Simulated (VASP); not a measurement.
# Ga2AsP (R3m) in VASP: settings compared, part 3 of 3

VASP 6.6.1. Earlier steps stand in the parts before.

## 6. Band structure, PBEsol

This run uses another cell than the first one, of 21.56 Å³/atom, 0.982 times its volume.

The input, POSCAR:

```
Ga2AsP                                  
1.0
   -0.0000000000     -2.8057273114     -2.8057273114
   -2.8057273114     -0.0000000000     -2.8057273114
    2.7166784549      2.7166784549     -5.5224057663
  Ga              As              P             
     2     1     1
Direct
     0.4978993721596090    0.4978993721596090    0.5063018835211729
     0.0028358363816398    0.0028358363816398    0.9914924908550804
     0.8747271754240223    0.8747271754240223    0.3758184737279329
     0.3745376160347287    0.3745376160347287    0.8763871518958135
```

The input, INCAR.step1:

```
ALGO = Normal ; EDIFF = 1E-6
ENCUT = 520 ; GGA = PS
ISIF = 2 ; ISMEAR = 0
LASPH = True ; LCHARG = True
LREAL = False ; LWAVE = False
NBANDS = 26 ; NELM = 100
PREC = Accurate ; SIGMA = 0.02
```

The input, KPOINTS.step1:

```
k-points
0
Gamma
  3 3 3
```

The input, INCAR.step2:

```
ALGO = Normal ; EDIFF = 1E-6
ENCUT = 520 ; GGA = PS
ICHARG = 11 ; ISIF = 2
ISMEAR = 0 ; LASPH = True
LCHARG = False ; LREAL = False
LWAVE = False ; NBANDS = 26
NELM = 100 ; PREC = Accurate
SIGMA = 0.05
```

The input, KPOINTS.step2:

```
path GLB1,BZGX,QFP1Z,LP
20
line-mode
reciprocal
 0.0000000000  0.0000000000  0.0000000000  G
 0.0000000000 -0.5000000000  0.0000000000  L

 0.0000000000 -0.5000000000  0.0000000000  L
 0.3750000000 -0.3125000000  0.1875000000  B1

 0.3125000000 -0.3125000000  0.5000000000  B
 0.0000000000  0.0000000000  0.5000000000  Z

 0.0000000000  0.0000000000  0.5000000000  Z
 0.0000000000  0.0000000000  0.0000000000  G

 0.0000000000  0.0000000000  0.0000000000  G
 0.3437500000 -0.3437500000  0.0000000000  X

 0.3437500000 -0.3125000000  0.3437500000  Q
 0.5000000000  0.0000000000  0.5000000000  F

 0.5000000000  0.0000000000  0.5000000000  F
 0.4687500000  0.0000000000  0.6562500000  P1

 0.4687500000  0.0000000000  0.6562500000  P1
 0.0000000000  0.0000000000  0.5000000000  Z

 0.0000000000 -0.5000000000  0.0000000000  L
 0.0000000000 -0.4687500000  0.3437500000  P
```

Potentials or basis: VASP PAW PBE potentials, release 64 (Ga_d, As, P).

Launch:

```bash
cat potpaw_PBE.64/Ga_d/POTCAR potpaw_PBE.64/As/POTCAR potpaw_PBE.64/P/POTCAR > POTCAR
cp INCAR.step1 INCAR
cp KPOINTS.step1 KPOINTS
mpirun -np 1 vasp_std > vasp.out
cp INCAR.step2 INCAR
cp KPOINTS.step2 KPOINTS
mpirun -np 1 vasp_std > vasp.out
```

OUTCAR:

```text
EDIFF = 1E-6
   ENCUT = 520
   GGA = PS
   ICHARG = 11
   ISIF = 2
   ISMEAR = 0
   LASPH = True
   LREAL = False
   NELM = 100
   PREC = Accurate

 ion  position               nearest neighbor table
   1  0.498  0.498  0.506-   4 2.34   3 2.44   3 2.44   3 2.44
   2  0.003  0.003  0.991-   4 2.40   4 2.40   4 2.40   3 2.43
   3  0.875  0.875  0.376-   2 2.43   1 2.44   1 2.44   1 2.44
   4  0.375  0.375  0.876-   1 2.34   2 2.40   2 2.40   2 2.40

  LATTYP: Found a trigonal (rhomboedric) cell.
 ALAT       =     6.7273805528
 COS(alpha) =     0.8260602152

  Lattice vectors:

 A1 = (   2.7166784549,   5.5224057663,  -2.7166784549)
 A2 = (   5.5224057663,   2.7166784549,  -2.7166784549)
 A3 = (   2.7166784549,   2.7166784549,  -5.5224057663)

Analysis of symmetry for initial positions (statically):
=====================================================================
 Subroutine PRICEL returns:
 Original cell was already a primitive cell.

 Routine SETGRP: Setting up the symmetry group for a
 trigonal (rhombohedral) supercell.

 Subroutine GETGRP returns: Found  6 space group operations
 (whereof  6 operations were pure point group operations)
 out of a pool of 12 trial point group operations.

The static configuration has the point symmetry C_3v.

Analysis of symmetry for dynamics (positions and initial velocities):
=====================================================================
 Subroutine PRICEL returns:
 Original cell was already a primitive cell.

 Routine SETGRP: Setting up the symmetry group for a
 trigonal (rhombohedral) supercell.

 Subroutine GETGRP returns: Found  6 space group operations
 (whereof  6 operations were pure point group operations)
 out of a pool of 12 trial point group operations.

The dynamic configuration has the point symmetry C_3v.

 Subroutine INISYM returns: Found  6 space group operations
 (whereof  6 operations are pure point group operations),
[... 111 lines left out ...]
   IMIX   =      4    mixing-type and parameters
     AMIX     =   0.40;   BMIX     =  1.00
     AMIX_MAG =   1.60;   BMIX_MAG =  1.00
  volume/ion in A,a.u.               =      21.56       145.50
  Fermi-wavevector in a.u.,A,eV,Ry     =   1.223483  2.312047 20.366695  1.496910
  Thomas-Fermi vector in A             =   2.358592
   LORBIT       =      0    0 simple, 1 ext, 2 COOP (PROOUT), +10 PAW based schemes
   GGA     = PS    functional components
   LHFCALC =     F    Hartree Fock is set to
   AEXX    =    0.0000 exact exchange contribution
   IVDW    =     0    specifies the selected vdW correction
   LEPSILON=     F    determine dielectric tensor
   LRPA    =     F    only Hartree local field effects (RPA)
 non-spin polarized calculation
 Gauss-broadening in eV      SIGMA  =   0.05
  energy-cutoff  :      520.00
  volume of cell :       86.24
 maximum number of plane-waves:      2369
 NGX is ok and might be reduce to    30

 number of electron      36.0000003 magnetization

 Free energy of the ion-electron system (eV)
  ---------------------------------------------------
  ext. energy  EPLUGINS =         0.00000000
  ---------------------------------------------------
  free energy    TOTEN  =       -16.87514214 eV

  energy without entropy =      -16.87514214  energy(sigma->0) =      -16.87514214

 E-fermi :   4.4708     XC(G=0):  -9.8333

 val. band max:        4.2314002486   @ k =   0.0000   0.0000   0.0000
 cond. band min:       5.0185975060   @ k =   0.0000   0.0000   0.0000
 fundamental gap:      0.7871972574
 Fermi energy:         4.4708191296

 k-point     1 :       0.0000    0.0000    0.0000
  band No.  band energies     occupation
      1     -10.6877      2.00000
      2     -10.6100      2.00000
      3     -10.6100      2.00000
      4     -10.5458      2.00000
      5     -10.5458      2.00000
      6     -10.5328      2.00000
[... 685 lines left out ...]
     25      11.4501      0.00000
     26      11.6620      0.00000

 [... further k-points ...]

------------------------ aborting loop because EDIFF is reached ----------------------------------------

  FORCE on cell =-STRESS in cart. coord.  units (eV):
  Direction    XX          YY          ZZ          XY          YZ          ZX
  --------------------------------------------------------------------------------------
  -------------------------------------------------------------------------------------
  Total        2.1809139      2.1809139      2.1809139     -0.4052749      0.4052749      0.4052749
  in kB       40.5149734     40.5149734     40.5149734     -7.5288181      7.5288181      7.5288181
  external PRESSURE =      40.5149734 kB  Pullay stress =       0.0000000 kB

 VOLUME and BASIS-vectors are now :
 -----------------------------------------------------------------------------
  energy-cutoff  :      520.00
  volume of cell :       86.24
      direct lattice vectors                 reciprocal lattice vectors
     0.000000000 -2.805727311 -2.805727311     0.088379220 -0.268034604 -0.088379220
    -2.805727311  0.000000000 -2.805727311    -0.268034604  0.088379220 -0.088379220
     2.716678455  2.716678455 -5.522405766     0.091276165  0.091276165 -0.091276165

 POSITION                                       TOTAL-FORCE (eV/Angst)
 -----------------------------------------------------------------------------------
     -0.02151     -0.02151     -5.58994         0.093574      0.093574     -0.093574
      2.68561      2.68561     -5.49134         0.076043      0.076043     -0.076043
     -1.43327     -1.43327     -6.98391        -0.094995     -0.094995      0.094995
      1.33001      1.33001     -6.94147        -0.074622     -0.074622      0.074622
 -----------------------------------------------------------------------------------
    total drift:                               -0.017669     -0.017669      0.008541

  FREE ENERGIE OF THE ION-ELECTRON SYSTEM (eV)
  ---------------------------------------------------
  free  energy   TOTEN  =       -16.8751421432 eV

  energy  without entropy=      -16.8751421432  energy(sigma->0) =      -16.87514214
```

OUTCAR.step1:

```text
EDIFF = 1E-6
   ENCUT = 520
   GGA = PS
   ISIF = 2
[... 385 lines left out ...]
     -0.02151     -0.02151     -5.58994         0.005338      0.005338     -0.005338
      2.68561      2.68561     -5.49134        -0.005080     -0.005080      0.005080
     -1.43327     -1.43327     -6.98391        -0.000617     -0.000617      0.000617
      1.33001      1.33001     -6.94147         0.000359      0.000359     -0.000359
 -----------------------------------------------------------------------------------
    total drift:                               -0.000398     -0.000398      0.000429

  FREE ENERGIE OF THE ION-ELECTRON SYSTEM (eV)
  ---------------------------------------------------
  free  energy   TOTEN  =       -18.4095922174 eV

  energy  without entropy=      -18.4095922174  energy(sigma->0) =      -18.40959222
```

OSZICAR.step1:

```text
N       E                     dE             d eps       ncg     rms          rms(c)
DAV:   1     0.240792703058E+03    0.24079E+03   -0.17303E+04   312   0.202E+03
DAV:   2     0.101602704906E+02   -0.23063E+03   -0.22268E+03   336   0.434E+02
DAV:   3    -0.179279502348E+02   -0.28088E+02   -0.27642E+02   370   0.122E+02
DAV:   4    -0.189477607449E+02   -0.10198E+01   -0.10149E+01   380   0.235E+01
DAV:   5    -0.189733045767E+02   -0.25544E-01   -0.25516E-01   384   0.348E+00    0.512E+00
DAV:   6    -0.184884286514E+02    0.48488E+00   -0.71688E-01   434   0.138E+01    0.297E+00
DAV:   7    -0.184118432100E+02    0.76585E-01   -0.34147E-01   400   0.363E+00    0.112E+00
DAV:   8    -0.184094293121E+02    0.24139E-02   -0.58593E-02   388   0.297E+00    0.216E-01
DAV:   9    -0.184093824877E+02    0.46824E-04   -0.70870E-03   440   0.131E+00    0.970E-02
DAV:  10    -0.184094678332E+02   -0.85346E-04   -0.76206E-04   364   0.251E-01    0.512E-02
DAV:  11    -0.184095953603E+02   -0.12753E-03   -0.19849E-04   408   0.825E-02    0.180E-02
DAV:  12    -0.184095886370E+02    0.67234E-05   -0.26067E-05   366   0.500E-02    0.989E-03
DAV:  13    -0.184095921008E+02   -0.34639E-05   -0.67231E-06   344   0.146E-02    0.152E-03
DAV:  14    -0.184095922174E+02   -0.11651E-06   -0.60732E-07   218   0.568E-03
   1 F= -.18409592E+02 E0= -.18409592E+02  d E =-.134554E-17
```

Wall time 1.8 min (1 thread of Intel Xeon 6975P-C (Granite Rapids), shared host); peak memory 0.47 GiB.

Results:

- Band gap on the k mesh: 0.79 eV, direct
- Band gap along the path: 0.79 eV, direct

Levels at the corners of the path, in eV from the valence-band top:
```csv
point,band 14,band 15,band 16,band 17,band 18,band 19,band 20,band 21,band 22,band 23
Γ,-1.39,-1.39,-0.04,-0.04,0.00,0.79,1.01,3.51,3.51,3.89
L,-6.20,-3.39,-3.27,-2.38,-1.96,1.84,2.29,4.86,4.92,6.34
L,-6.20,-3.39,-3.27,-2.38,-1.96,1.84,2.29,4.86,4.92,6.34
B1,-6.48,-3.99,-3.76,-2.26,-2.07,2.47,2.64,4.93,5.46,6.25
B,-6.48,-3.99,-3.76,-2.26,-2.07,2.47,2.64,4.93,5.46,6.25
Z,-3.86,-1.12,-1.12,-0.55,-0.55,1.18,1.63,4.22,4.22,4.68
Z,-3.86,-1.12,-1.12,-0.55,-0.55,1.18,1.63,4.22,4.22,4.68
Γ,-1.39,-1.39,-0.04,-0.04,0.00,0.79,1.01,3.51,3.51,3.89
Γ,-1.39,-1.39,-0.04,-0.04,0.00,0.79,1.01,3.51,3.51,3.89
X,-6.47,-4.16,-3.64,-2.42,-2.02,2.20,3.65,4.31,5.18,6.14
Q,-6.47,-4.16,-3.64,-2.42,-2.02,2.20,3.65,4.31,5.18,6.14
F,-6.73,-2.88,-2.69,-1.17,-1.13,1.15,1.27,1.64,4.47,4.64
F,-6.73,-2.88,-2.69,-1.17,-1.13,1.15,1.27,1.64,4.47,4.64
P1,-6.56,-2.80,-2.79,-1.88,-1.32,1.32,1.85,2.09,4.41,4.82
P1,-6.56,-2.80,-2.79,-1.88,-1.32,1.32,1.85,2.09,4.41,4.82
Z,-3.86,-1.12,-1.12,-0.55,-0.55,1.18,1.63,4.22,4.22,4.68
L,-6.20,-3.39,-3.27,-2.38,-1.96,1.84,2.29,4.86,4.92,6.34
P,-6.56,-2.80,-2.79,-1.88,-1.32,1.32,1.85,2.09,4.41,4.82
```

Caveat: the k mesh is coarse (spacing up to 0.62 Å⁻¹), so the values aren't converged; the log is that of the step along the path at fixed density, whose energy, stress, charges and moments have no meaning; the PAW data sets were made with another functional, which shifts forces and pressure a little.

## 7. Overview

```csv
level,potentials or basis,cell,k mesh,cutoff (eV),mesh quality,gap on the mesh (eV)
PBEsol,"VASP PAW PBE potentials, release 64 (Ga_d, As, P)","R3m, 21.96 Å³/atom",7 × 7 × 7,520,not flagged,0.87
LDA,"VASP PAW LDA potentials, release 64 (Ga_d, As, P)","R3m, 20.85 Å³/atom",4 × 4 × 4,300,coarse,0.98
PBEsol,"VASP PAW PBE potentials, release 64 (Ga_d, As, P)","R3m, 21.56 Å³/atom",3 × 3 × 3,520,coarse,0.79
```

Alike in all rows: task band structure; no spin polarisation; smearing gaussian 0.02 eV.

Caveats: some runs use coarse meshes; the PAW data sets were made with another functional, which shifts forces and pressure a little (some runs); the cutoff is under 1.25 times the usual one of these potentials, so pressure, stress and relaxed cells hold a basis-set (Pulay) error (some runs).

Total energies depend on the potentials used, so only differences within one code and one set of settings carry meaning.
